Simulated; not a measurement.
# ZnPtF6: a relaxation

Program: an electronic-structure code. Level of theory: DFT PBE, scalar-relativistic, plane waves, PAW. These are calculated values, not measurements.

## 1. The starting structure

The structure is trigonal, space group R-3 (No. 148). Conventional cell: a = 4.980 Å, b = 4.980 Å, c = 13.820 Å, α = 90.00°, β = 90.00°, γ = 120.00°. Around Zn (site symmetry -3) lie 6 F at 1.96 Å. Pt (site symmetry -3) has 6 F at 1.89 Å as nearest neighbours. F (site symmetry 1) is surrounded by 1 Pt at 1.89 Å and 1 Zn at 1.96 Å.

Structure file:

```cif
data_structure
_symmetry_space_group_name_H-M 'R-3:H'
_symmetry_Int_Tables_number 148
_cell_length_a 4.9800
_cell_length_b 4.9800
_cell_length_c 13.8200
_cell_angle_alpha 90.000
_cell_angle_beta 90.000
_cell_angle_gamma 120.000
_cell_volume 296.82
loop_
_atom_site_label
_atom_site_type_symbol
_atom_site_symmetry_multiplicity
_atom_site_Wyckoff_symbol
_atom_site_fract_x
_atom_site_fract_y
_atom_site_fract_z
_atom_site_occupancy
Zn1 Zn 3 b 0.33333 0.66667 0.16667 1
Pt1 Pt 3 a 0.00000 0.00000 0.00000 1
F1 F 18 f 0.98567 0.38133 0.24833 1
```

The structure comes from the Crystallography Open Database.

(A quick probe on a coarse mesh, which set the mesh and smearing, is not shown.)

## 3. Rough relaxation on the coarse mesh

The input, input.yaml:

```yaml
crystal:
  lattice:
    - [2.4899985904, 1.4376013564, 4.60667]
    - [-2.4899985904, 1.4376013564, 4.60667]
    - [0.0, -2.8752027129, 4.60667]
  atoms:
    - { symbol: Zn, position: [0.5, 0.5, 0.5] }
    - { symbol: Pt, position: [0.0, 0.0, 0.0] }
    - { symbol: F, position: [0.234, 0.644, 0.867] }
    - { symbol: F, position: [0.867, 0.234, 0.644] }
    - { symbol: F, position: [0.644, 0.867, 0.234] }
    - { symbol: F, position: [0.766, 0.356, 0.133] }
    - { symbol: F, position: [0.133, 0.766, 0.356] }
    - { symbol: F, position: [0.356, 0.133, 0.766] }
basis:
  ecutwfc: 420
kpoints:
  mp_grid: { grid: [6, 6, 6] }
hamiltonian:
  xc: pbe
scf:
  occupations: { method: gaussian, width: 0.1 }
output:
  forces: true
  stress: true
  eigenvalues: true
relax:
  adjacent_minimum: "off"
  f_tol: 0.05
  max_steps: 80
  cell: { stress_tol: 0.5 }
```

The run is started by

```sh
> dft run input.yaml --threads 4 --pin off --max-ram 9216MiB --backend cpu --events-out ev --progress --plain --runs-dir out
```

**Question.** How long does this run take on 4 threads of an x86-64 CPU, shared host, and how much memory does it need?

About 13 s, with a peak of 0.69 GiB.
